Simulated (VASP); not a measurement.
Input of a VASP 6.6.1 run:

File INCAR:

```
ALGO = Fast ; EDIFF = 1E-7
EDIFFG = -0.005 ; ENCUT = 600
GGA = PS ; IBRION = 2
ISIF = 3 ; ISMEAR = 0
KPAR = 2 ; LASPH = T
LCHARG = F ; LREAL = F
LWAVE = F ; NELM = 80
NSW = 60 ; PREC = Accurate
SIGMA = 0.02
```

KPOINTS

```
k-points
0
Gamma
  2 2 2
```

File POSCAR:

```
GaBAs2
1.0
    2.6317955300      5.2635910500      2.6317955300
   -2.6317955300     -2.6317955300      5.2635910500
    5.2635910500     -5.2635910500      0.0000000000
Ga B As
4 4 8
Direct
    0.0000000000      0.0000000000      0.5000000000
    0.5000000000      0.2500000000      0.8750000000
    0.0000000000      0.0000000000      0.0000000000
    0.5000000000      0.2500000000      0.3750000000
    0.0000000000      0.5000000000      0.7500000000
    0.0000000000      0.5000000000      0.2500000000
    0.5000000000      0.7500000000      0.6250000000
    0.5000000000      0.7500000000      0.1250000000
    0.1250000000      0.1875000000      0.7812500000
    0.1250000000      0.1875000000      0.2812500000
    0.1250000000      0.6875000000      0.5312500000
    0.6250000000      0.4375000000      0.6562500000
    0.6250000000      0.9375000000      0.9062500000
    0.1250000000      0.6875000000      0.0312500000
    0.6250000000      0.4375000000      0.1562500000
    0.6250000000      0.9375000000      0.4062500000
```

Potentials or basis: VASP PAW PBE potentials, release 64 (Ga_d, B, As).

The run is started by

```console
$ cat potpaw_PBE.64/Ga_d/POTCAR potpaw_PBE.64/B/POTCAR potpaw_PBE.64/As/POTCAR > POTCAR
$ mpirun -np 8 vasp_std > vasp.out
```

Q: Estimate the relaxed cell.

A: a = 6.321 Å, b = 6.441 Å, c = 7.363 Å, α = 90.00°, β = 106.90°, γ = 98.93°.

Q: Predict the band gap on the k mesh.

A: 0.51 eV.

Q: Predict the relaxed volume.

A: 17.69 Å³/atom.

The path:
| step | energy change (eV) | largest force (eV/Å) | pressure (GPa) | volume (Å³) |
| --- | --- | --- | --- | --- |
| 1 | 0.0000 | 3.6410 | 1.39 | 291.66 |
| 2 | -2.7644 | 1.3541 | -3.78 | 298.35 |
| 3 | -2.9536 | 0.9285 | -4.74 | 300.69 |
| 4 | -3.4044 | 1.0243 | 2.53 | 277.11 |
| 5 | -3.4331 | 0.9001 | 0.90 | 281.46 |
| 6 | -3.5797 | 0.3187 | 0.49 | 281.86 |
| 7 | -3.5820 | 0.3277 | 0.45 | 281.91 |
| 8 | -3.6000 | 0.3062 | -0.38 | 284.13 |
| 9 | -3.6017 | 0.2366 | -0.20 | 283.63 |
| 10 | -3.6116 | 0.1752 | -0.06 | 283.23 |
| 11 | -3.6168 | 0.1162 | 0.13 | 282.67 |
| 12 | -3.6212 | 0.0599 | -0.04 | 283.13 |
| 13 | -3.6213 | 0.0585 | -0.01 | 283.06 |
| 14 | -3.6226 | 0.0606 | -0.03 | 283.14 |
| 15 | -3.6227 | 0.0535 | -0.03 | 283.13 |
| 16 | -3.6234 | 0.0345 | 0.02 | 283.01 |
| 17 | -3.6236 | 0.0489 | 0.05 | 282.90 |
| 18 | -3.6241 | 0.0406 | 0.00 | 283.03 |
| 19 | -3.6244 | 0.0320 | -0.06 | 283.19 |
| 20 | -3.6245 | 0.0314 | -0.07 | 283.25 |
| 21 | -3.6248 | 0.0163 | -0.03 | 283.11 |
| 22 | -3.6249 | 0.0158 | -0.04 | 283.07 |
| 23 | -3.6249 | 0.0173 | -0.01 | 283.07 |
| 24 | -3.6249 | 0.0104 | 0.01 | 282.99 |
| 25 | -3.6249 | 0.0080 | 0.03 | 282.96 |
| 26 | -3.6250 | 0.0061 | -0.01 | 283.07 |
| 27 | -3.6250 | 0.0069 | -0.01 | 283.05 |
| 28 | -3.6250 | 0.0058 | -0.02 | 283.06 |
| 29 | -3.6250 | 0.0072 | -0.01 | 283.06 |
| 30 | -3.6250 | 0.0034 | -0.01 | 283.05 |

Caveat: the k mesh is coarse (spacing up to 0.52 Å⁻¹), so the values aren't converged; the PAW data sets were made with another functional, which shifts forces and pressure a little. A k mesh can miss the band edges.

Timing: the PBEsol cell relaxation behind this (16 atoms in its input) took 17 min on 8 MPI ranks of AMD EPYC 7R13 (Zen 3). The host was shared with other jobs, which can slow a run.
